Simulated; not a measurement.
Level of theory: DFT PBE, scalar-relativistic, plane waves, PAW. Settings: cutoff 420 eV, Γ-centred meshes spaced at most about 0.3 Å⁻¹, and about 0.25 Å⁻¹ or finer for metals (2π included), Gaussian smearing. Collinear spin in cells that started with moments and kept them past the coarse steps, no spin elsewhere.

All energies are static (0 K, no zero-point motion).

Two relaxed structures of TiTeSe:

A. (no spin) Space group P4/nmm (No. 129), tetragonal, a = 4.263 Å, c = 7.227 Å. Ti is surrounded by 4 Se at 2.66 Å, 1 Te at 2.90 Å and 4 Te at 3.23 Å; Te is surrounded by 1 Ti at 2.90 Å, 4 Ti at 3.23 Å, 4 Se at 3.47 Å and 4 Te at 3.48 Å; Se has 4 Ti at 2.66 Å, 4 Se at 3.01 Å and 4 Te at 3.47 Å.

B. (site moments Ti -1.1, 1.1 μB) Space group P6_3/mmc (No. 194), hexagonal, a = 4.950 Å, c = 6.373 Å. Around Ti lie 2 Ti at 3.19 Å, 6 Se at 3.27 Å and 6 Te at 3.27 Å; around Te lie 3 Se at 2.86 Å, 2 Se at 3.19 Å and 6 Ti at 3.27 Å; Se is surrounded by 3 Te at 2.86 Å, 2 Te at 3.19 Å and 6 Ti at 3.27 Å.

Problem. Which would you expect to be lower, and how large is the difference?

Solution. A is lower, by 0.86 eV/atom. A has space group P4/nmm (No. 129), 21.9 Å³/atom and no gap on its mesh; B has space group P6_3/mmc (No. 194), 22.5 Å³/atom and no gap. Counting Se or Te atoms around Ti (for each partner element, those within 1.25 times its shortest distance or 1.15 times the sum of covalent radii, where it is the nearest in units of that sum or under 1.3), A has Ti 9 and B has Ti 12. Their magnetic states differ too. Both come from invented guesses.

Spin–orbit coupling, which can matter for Te, is left out. The zero gap of P4/nmm may come from the functional, which often closes small gaps, or the cell may be a true semimetal. Another magnetic order may lie lower. Cells relaxed within their symmetry can be saddle points.

Timing: of two of the runs behind this (PBE cell relaxation; inputs of 6 atoms), the shorter took 2.2 min of wall time and the longer 5.6 min, on one thread of Intel Xeon Platinum 8375C (Ice Lake). Launch command: `dft run input.yaml --threads 1 --pin off --max-ram 2560MiB --backend cpu --events-out ev --progress --plain --runs-dir out`. The hosts were shared with other jobs. The program was a development build.
